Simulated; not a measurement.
Single point with r2SCAN, no spin polarisation. Cutoff 500 eV, PAW datasets, 3×3×4 (shifted by 0.5, 0, 0 steps) k mesh, gaussian filling (width 0.1475 eV).

Computed maps in the lattice plane spanned by a (left to right, 8.06 Å, 24 points from zero) and b (bottom to top, 7.93 Å, 24 points from zero), 90° apart, at height 0.009 along c. The fields are smooth PAW ones with compensation charges, not the true ones near nuclei.

Valence density. Digits on a logarithmic scale: 0 up to 0.03 e/Å³, each further digit a factor of 1.6, 9 from 1.3 e/Å³ up:
```
789855689998655554445799
998755689999654444334689
887545679998644333334567
655444567876543333334455
544444455655433333344555
544333344444333333456666
654333333333333334567997
754332223333444444569999
754332222345565444579999
754433333467887644569999
655544334589999754557887
666655434689889864455666
679876444698779864444455
799996544689889864333445
799997544579998754333345
799996544457777654333345
679876443445555554433345
566655433344556665443344
555544333344567876543344
555444333345689997644445
876544444445699998654567
998654455555699998654689
889854566666679997555799
779865578987666766545798
```

ELF. Ten even steps from '0' (0.00) to '9' (0.84):
```
039723641003565567522795
899524540002454455422599
886325641013553223332247
233346754345653112344222
333455676567753223456653
665444566777543334566556
676433345543333445764334
465322233211112346753002
455322222112443236752001
455433321258998424753002
566566521499899722664334
654467631697007831465445
532346731594006951355556
410025741498229942333345
400014751279989732332245
420035753246764334432356
643346653322222456532357
765566543334456677643346
345665432345655456654333
222234332235541024663222
875223444345420004652257
899623566556420004651499
039823675456642135641695
008823654234654456722791
```

The cell is Th$_{3}$Ge$_{2}$. Which atoms lie within 0.2 Å of this plane, and where (fractions of a and b)?

Th at (0.01, 1.00), Th at (0.52, 0.46), Ge at (0.38, 0.92), Ge at (0.10, 0.38), Ge at (0.62, 0.11), Ge at (0.90, 0.63). The whole cell:
```xyz
10
Lattice="8.0599 0.0141 0.0516 0.0141 7.9317 -0.0145 0.0272 -0.0077 4.3703" Properties=species:S:1:pos:R:3 pbc="T T T"
Th    0.0576    7.9200    0.0265
Th    4.2209    3.6833    4.3602
Th    1.4211    5.4362    2.2679
Th    2.6477    1.4271    2.0290
Th    6.4964    2.2950    2.3211
Th    5.4495    6.3331    2.4826
Ge    3.0894    7.3224    4.2752
Ge    0.7971    2.9872    0.0307
Ge    5.0004    0.8753    0.1211
Ge    7.2939    4.9858    4.2996
```

Origin: a known structure type with other elements, at an estimated volume, so it need not be a known compound. Caveats: the k mesh is coarse if the cell is a metal; atoms or cell far from equilibrium.

The run behind this (10 atoms in its input) took 2.6 min (wall time) on one thread (processor not recorded). Command: `dft run input.yaml --threads 1 --pin off --max-ram 2560MiB --backend cpu --events-out ev --progress --plain --runs-dir out`. The program was a development build.
